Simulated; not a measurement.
All numbers below come from DFT PBE, scalar-relativistic, plane waves, PAW. All cells share a 420 eV cutoff and Γ-centred k meshes spaced about 0.3 Å⁻¹ or finer (0.25 for metals, 2π included). No spin polarisation.

A search over trial structures of TiNbTe3 gave this relaxed cell.

```cif
data_structure
_symmetry_space_group_name_H-M 'P 1'
_symmetry_Int_Tables_number 1
_cell_length_a 7.2030
_cell_length_b 3.6911
_cell_length_c 9.7315
_cell_angle_alpha 90.000
_cell_angle_beta 105.352
_cell_angle_gamma 90.000
_cell_volume 249.50
loop_
_atom_site_label
_atom_site_type_symbol
_atom_site_fract_x
_atom_site_fract_y
_atom_site_fract_z
_atom_site_occupancy
Ti1 Ti 0.29381 0.25000 0.49909 1
Ti2 Ti 0.70619 0.75000 0.50091 1
Nb1 Nb 0.11036 0.25000 0.13232 1
Nb2 Nb 0.88964 0.75000 0.86768 1
Te1 Te 0.72354 0.25000 0.01333 1
Te2 Te 0.50813 0.25000 0.30760 1
Te3 Te 0.01915 0.75000 0.33895 1
Te4 Te 0.27646 0.75000 0.98667 1
Te5 Te 0.49187 0.75000 0.69240 1
Te6 Te 0.98085 0.25000 0.66105 1
```

Problem. Is it a true minimum?

Solution. As far as tested, yes. The phonons on a 1×2×1 q mesh of the computed 10-atom cell show no imaginary mode. (Phonon run: 6×8×4 k mesh, Gaussian smearing of 0.10 eV.) After random moves of the atoms it relaxes back. The optical modes at Γ run from 69 to 260 cm⁻¹. Ti is surrounded by 5 Te at 2.72–2.85 Å, 1 Te at 3.07 Å and 1 Nb at 3.46 Å; Nb is surrounded by 6 Te at 2.72–2.93 Å, 2 Nb at 3.22 Å and 1 Ti at 3.46 Å; Te on its first site is surrounded by 3 Nb at 2.72–2.78 Å; Te on its second site has 3 Ti at 2.72–2.75 Å and 1 Nb at 2.92 Å; 1 more site not described.

Spin–orbit coupling, which can matter for Te, is left out. Phonons of metals hang on the k mesh and the smearing.

Wall times, where recorded: PBE cell relaxation (10 atoms), 7.1 min on one thread; PBE phonon run, 31 min on 3 threads. They ran on Intel Xeon Platinum 8488C (Sapphire Rapids). Launch command of the longer: `dft run input.yaml --threads 3 --pin off --max-ram 7680MiB --backend cpu --events-out ev --progress --plain --runs-dir out`. Each time covers all that its run computed. The hosts were shared, and the program was a development build.
